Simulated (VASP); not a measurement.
# KCl: G0W0 on PBE, by tags set

KCl, Pm-3m (no. 221), 2 atoms in the cell. PBE, GW; PAW potentials K_sv_GW, Cl_GW (PBE set).

| Tags set | Quasiparticle gap on the mesh (eV) | Gap of the starting point on the mesh (eV) | Quasiparticle gap at the zone centre (eV) | Starting gap at the zone centre (eV) | Correction of the gap between the band edges on the mesh (eV) | Time (s) |
|---|---|---|---|---|---|---|
| defaults | 7.38 | 4.79 | 7.62 | 5.00 | 2.59 | 35 |
| NKRED=2 | 7.59 | 4.79 | 7.82 | 5.00 | 2.80 | 15 |
| ODDONLYGW=True | 8.41 | 4.79 | 8.64 | 5.00 | 3.61 | 27 |
| EVENONLYGW=True | 8.38 | 4.79 | 8.62 | 5.00 | 3.59 | 26 |

Limits: this is another structure than the stable one of the compound; the gaps are those between levels on the mesh, so a band edge that lies off it isn't seen.

## Input of the first row

INCAR.step1:
```
SYSTEM = KCl
PREC = Accurate
ENCUT = 300
ISMEAR = 0
SIGMA = 0.05
LASPH = .True.
LREAL = .False.
GGA = PE
ALGO = Normal
EDIFF = 1E-8
NELM = 150
LWAVE = .True.
LCHARG = .False.
KPAR = 4
```

INCAR.step2, as INCAR.step1 but for:
```
- ALGO = Normal
- NELM = 150
+ ALGO = Exact
+ NELM = 1
+ ISTART = 1
+ NBANDS = 196
+ LOPTICS = .True.
```

INCAR.step3:
```
SYSTEM = KCl
PREC = Accurate
ENCUT = 300
ISMEAR = 0
SIGMA = 0.05
LASPH = .True.
LREAL = .False.
GGA = PE
ALGO = EVGW0
NBANDS = 196
NBANDSGW = 12
ENCUTGW = 130
NOMEGA = 48
PRECFOCK = Fast
ISTART = 1
LWAVE = .False.
LCHARG = .False.
NELMGW = 1
KPAR = 4
```

KPOINTS:
```
k-points
0
Gamma
  4 4 4
```

POSCAR:
```
KCl
1.0
    3.8391960000      0.0000000000      0.0000000000
    0.0000000000      3.8391960000      0.0000000000
    0.0000000000      0.0000000000      3.8391960000
K Cl
1 1
Direct
    0.0000000000      0.0000000000      0.0000000000
    0.5000000000      0.5000000000      0.5000000000
```

Commands (each step's output is kept before the next begins):
```
cat potpaw_PBE.64/K_sv_GW/POTCAR potpaw_PBE.64/Cl_GW/POTCAR > POTCAR
cp INCAR.step1 INCAR
mpirun -np 4 vasp_std > vasp.out
cp INCAR.step2 INCAR
mpirun -np 4 vasp_std > vasp.out
cp INCAR.step3 INCAR
mpirun -np 4 vasp_std > vasp.out
```

Changes of the last row against the first:
```
(step 3)
+ EVENONLYGW = True
```

VASP 6.6.1 took 35 s on 4 cores (AMD EPYC 9R45 (Zen 5)), a shared host.
